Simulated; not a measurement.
Level of theory: DFT PBE, scalar-relativistic, plane waves, PAW. All cells share a 420 eV cutoff and Γ-centred k meshes spaced about 0.3 Å⁻¹ or finer (0.25 for metals, 2π included). No spin polarisation.

Relaxed structures of LiSc2AlN2, with energies over the first row. Coordination counts N atoms around Al, Li and Sc (those within 1.25 times the shortest such distance or 1.15 times the sum of covalent radii; the shortest distance is added where it is long for a bond).

```
#    form                      sites  V (Å³/atom)                            coordination  ΔE (meV/atom)
1   P-3m1  Li 1b; Sc 2d; Al 1a; N 2d         15.5  Li 6 from 2.4 Å, Sc 3, Al 6 from 4.0 Å              0
2  P4/mmm  Li 1b; Sc 2h; Al 1a; N 2f         15.2             Li 8 from 3.7 Å, Sc 4, Al 4             81
```

A further structure, relaxed alike:

```xyz
6
Lattice="-2.2140 2.2140 4.0903 2.2140 -2.2140 4.0903 2.2140 2.2140 -4.0903" Properties=species:S:1:pos:R:3 pbc="T T T"
Li    0.0000    0.0000    0.0000
Sc    0.0000    2.2140    2.0452
Sc    2.2140    0.0000    2.0452
Al    0.0000    0.0000    4.0903
N     0.0000    0.0000    2.1272
N     0.0000    0.0000    6.0535
```

Question: Where does it fall in the ranking, and at what energy?

Answer: It is the lowest, 189 meV/atom below row 1, with space group I4/mmm (No. 139) and 13.4 Å³/atom. Counting N atoms around Al, Li and Sc, this cell has Li 2, Sc 4, Al 2 and row 1 has Li 6 from 2.4 Å, Sc 3, Al 6 from 4.0 Å. Li has 2 N at 2.13 Å and 8 Sc at 3.01 Å; around Sc lie 4 N at 2.22 Å, 4 Al at 3.01 Å, 4 Li at 3.01 Å and 4 Sc at 3.13 Å; around Al lie 2 N at 1.96 Å and 8 Sc at 3.01 Å; N has 1 Al at 1.96 Å, 1 Li at 2.13 Å and 4 Sc at 2.22 Å.

Trial moments fell under 0.15 μB along the way in I4/mmm, P-3m1 and P4/mmm; another start might hold them. With atoms moved at random, the further cell came back, yet its phonons dip to 11i cm⁻¹, so its stability is open. Other cells relaxed within their symmetry can be saddle points. Some structure types and database cells were kept out of the candidates from the start, so a known form may be missing.

Wall time of the runs, where recorded: PBE single point (6 runs, 6 atoms), 4.8 to 8.5 s each on one thread; PBE cell relaxation (3 runs, 6 atoms), 24 to 31 s each on one thread; PBE phonon run, 6.4 min on 3 threads. They ran on Intel Xeon Platinum 8488C (Sapphire Rapids). Launch command of the longest: `dft run input.yaml --threads 3 --pin off --max-ram 7680MiB --backend cpu --events-out ev --progress --plain --runs-dir out`. The times give a sense of scale, and aren't a controlled comparison. The hosts were shared, so the times are rough. The program was a development build.
